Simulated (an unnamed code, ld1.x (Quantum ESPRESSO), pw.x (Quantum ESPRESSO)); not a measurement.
Equation-of-state test of one TM potential (hydrogen)

* Element: H
* Generator: ld1.x (Quantum ESPRESSO) 7.5
* Type: norm-conserving Troullier–Martins (Kleinman–Bylander form)
* Functional: PBEsol
* Relativity: scalar-relativistic
* Frozen core: none
* Valence charge: 1
* Reference configuration: 1s1
* Partial waves: 2p channel at -0.18 Ry: rc 1.20 bohr; 1s (bound): rc 1.30 bohr
* Local potential: the s channel
* Core correction: none

Atomic tests: cutoffs needed: 18 Ry and 35 Ry (the cutoffs (Ry, on a coarse ladder) from which the occupation-weighted sum of valence levels, in a spherical-Bessel basis at the reference potential, stays within 10 and 1 mRy of its value at 400 Ry); ghost test: no extra level below or beside the all-electron valence levels (p, s, d, f tested) (spherical-Bessel basis up to 400 Ry, 20 bohr box).

Crystal test: fcc H in pw.x 7.5, no spin, 18³ k-points, Fermi–Dirac smearing 0.01 Ry, cutoffs 45/180 Ry. The lattice is a test structure that the element need not adopt, and mesh and smearing are coarse.

pw.x input:

```
&control
  calculation='scf', prefix='x', pseudo_dir='./', outdir='./tmp', tstress=.true., disk_io='none'
/
&system
  ibrav=0, nat=1, ntyp=1, ecutwfc=45, ecutrho=180, nbnd=7,
  occupations='smearing', smearing='fd', degauss=0.01
/
&electrons
  conv_thr=1e-09, mixing_beta=0.4, electron_maxstep=70
/
ATOMIC_SPECIES
H 1.0 H.UPF
CELL_PARAMETERS angstrom
  0.00000000 1.13405855 1.13405855
  1.13405855 0.00000000 1.13405855
  1.13405855 1.13405855 0.00000000
ATOMIC_POSITIONS crystal
H 0.0000 0.0000 0.0000
K_POINTS automatic
18 18 18 0 0 0
```

```bash
pw.x < H.scf.in > H.scf.out
```

**Question.** How does the run end?

**Answer.** It converges; the pressure is 0.62 GPa against -0.10 GPa from all-electron LAPW.  The log shows:

```
Message from routine setup:
     using ibrav=0 with symmetry is DISCOURAGED, use correct ibrav instead
     lattice parameter (alat)  =       3.0307  a.u.
     unit-cell volume          =      19.6849 (a.u.)^3
     number of electrons       =         1.00
     number of Kohn-Sham states=            7
     kinetic-energy cutoff     =      45.0000  Ry
     charge density cutoff     =     180.0000  Ry
     scf convergence threshold =      1.0E-09
     Exchange-correlation= PBESOL
     number of k points=   195  Fermi-Dirac smearing, width (Ry)=  0.0100
     iteration #  1     ecut=    45.00 Ry     beta= 0.40
     total energy              =      -1.06995655 Ry
     estimated scf accuracy    <       0.00000834 Ry
     iteration #  2     ecut=    45.00 Ry     beta= 0.40
     total energy              =      -1.06995842 Ry
     estimated scf accuracy    <       0.00000307 Ry
     iteration #  3     ecut=    45.00 Ry     beta= 0.40
     the Fermi energy is     4.0501 ev
!    total energy              =      -1.06995845 Ry
     estimated scf accuracy    <          6.0E-11 Ry
     smearing contrib. (-TS)   =      -0.00044570 Ry
     The total energy is F=E-TS. E is the sum of the following terms:
     one-electron contribution =       0.64725752 Ry
     hartree contribution      =       0.01641119 Ry
     xc contribution           =      -0.66348158 Ry
     ewald contribution        =      -1.06969988 Ry
     convergence has been achieved in   3 iterations
          total   stress  (Ry/bohr**3)                   (kbar)     P=        6.23
     Message from routine punch:
     Nothing written, as per user request (disk_io='none')
```

Time and hardware: one of the runs behind this took 0.24 s of wall time on one thread of Arm Neoverse V1. The machine was shared, so the time is rough.
